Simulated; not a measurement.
BeSe (h-MgO type) (it has left that coordination), relaxed with r2SCAN. The symmetry is P6_3/mmc (No. 194, hexagonal); conventional cell a = 3.668 Å, c = 7.408 Å, 21.58 Å³ an atom. Be has 3 Se at 2.12 Å; Se has 3 Be at 2.12 Å.

The questions ask for values computed with a plane-wave code on this geometry. No magnetic order and no zero-point or thermal motion; the cell was built from a prototype and may be hypothetical.

Given (12×12×4 mesh): The PBE gap is indirect, 3.36 eV (K–Γ (0.30 of the way from K) to L–M (0.40 of the way from L)), below the direct gap of 3.60 eV at L–M (0.50 of the way from L).

Problem. What does PBE+SOC give for the gap (12×12×4 mesh)?

Solution. With PBE+SOC the valence top lies at K–Γ (0.30 of the way from K) and the conduction bottom at L–M (0.40 of the way from L), 3.35 eV higher; the smallest vertical gap, at L–M (0.50 of the way from L), is 3.59 eV. The gap differs by -0.01 eV from PBE's.

Problem. How does the gap change from PBE to r2SCAN (12×12×4)?

Solution. r2SCAN gives an indirect gap of 3.90 eV, from K–Γ (0.30 of the way from K) to L–M (0.40 of the way from L); the least direct gap is 4.14 eV at L–M (0.50 of the way from L). The gap differs by +0.54 eV from PBE's.

Problem. How does the gap change from PBE to DDH-PBE0 (6×6×2)?

Solution. DDH-PBE0 gives an indirect gap of 4.69 eV, from K–Γ (0.30 of the way from K) to L–M (0.40 of the way from L); the least direct gap is 4.94 eV at L–M (0.50 of the way from L). The share of exact exchange is 0.202. The gap differs by +1.33 eV from PBE's.

Problem. Order these levels by the gap that they give, smallest first.
A. LDA
B. DDH-PBE0
C. PBE0
D. PBE
E. HSE06
F. r2SCAN

Solution. A (3.19 eV), D (3.36 eV), F (3.90 eV), E (4.31 eV), B (4.69 eV), C (5.01 eV).

Problem. What does G0W0@PBE with 639 empty bands, a screening cutoff of 220 eV and a 6×6×2 mesh give?

Solution. 4.78 eV (PBE's gap over the path plus the quasiparticle shift read on the mesh). The quasiparticle gap on this mesh is 5.06 eV (k = (1/6, 1/3, 0) to L), against 3.64 eV from PBE: +1.42 eV. Renormalisation factors Z lie between 0.75 and 0.81. No extrapolation in bands, cutoff or mesh was made for G0W0.

Problem. Roughly how does the cost of the HSE06 run (6×6×2) compare with r2SCAN's (12×12×4)?

Solution. About 12 times as much (6 core-minutes against 30 core-seconds, on a shared machine).

Problem. What are ε∞ and the Born charges with r2SCAN?

Solution. ε∞: 4.90 along x and y, 3.82 along z. Born charges, averaged over directions: Be +1.64, Se -1.64 e.

Problem. Relaxed again with PBEsol, is the cell stable at the zone centre, and where do its optical modes lie?

Solution. 2 optical levels at Γ are imaginary (260i, 190i cm⁻¹, printed negative), so this structure is unstable at this level. By the program's warning the force constants, and with them frequencies and ε⁰, aren't converged on this mesh.

Only the levels marked +SOC include spin-orbit coupling.

Where an edge lies off the special points, it is a point of the mesh or the k point where a search put PBE's edge or least direct gap, reused for the other functionals, whose own edges may lie a little apart; PBE's own value is read along its path and can be a few hundredths of an eV high.

Coordinates of k points refer to the reciprocal vectors of the primitive cell of the runs.

The meshes of the hybrids are coarse, so their gaps aren't converged to the digits shown.
